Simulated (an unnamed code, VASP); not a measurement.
**InP: VASP beside the unnamed code**

```
In P
1.0
    -0.08203    2.95033    2.95033
     2.95033   -0.08203    2.95033
     2.95033    2.95033   -0.08203
In P
1 1
Direct
  0.99785 0.99785 0.99785
  0.25215 0.25215 0.25215
```

Change from the starting cell: epitaxial_111 strain +2.7%.

Alike in both runs: task single point; functional PBE; k mesh 8 × 8 × 8; occupations fermi-dirac, width 0.02 eV; no spin polarisation.

|  | VASP | unnamed code |
| --- | --- | --- |
| version | VASP 6.6.1 | unnamed code |
| potentials or method | VASP PAW PBE potentials, release 64 (In_d, P) | plane waves, PAW |
| plane-wave cutoff (eV) | 520 | 420 |
| valence electrons in the cell | 18 | 18 |

|  | VASP | unnamed code | unnamed code less VASP |
| --- | --- | --- | --- |
| pressure (GPa) | -0.7 | -0.6 | +0.04 |
| largest component of the traceless stress (GPa) | 1.12 | 1.12 | -0.001 |
| rms of the force components (eV/Å) | 0.009 | 0.009 | +0.0008 |

Atom by atom the forces differ by 0.001 eV/Å (rms over components). The functional is the same, so the differences come from potentials, cutoffs and numerics.
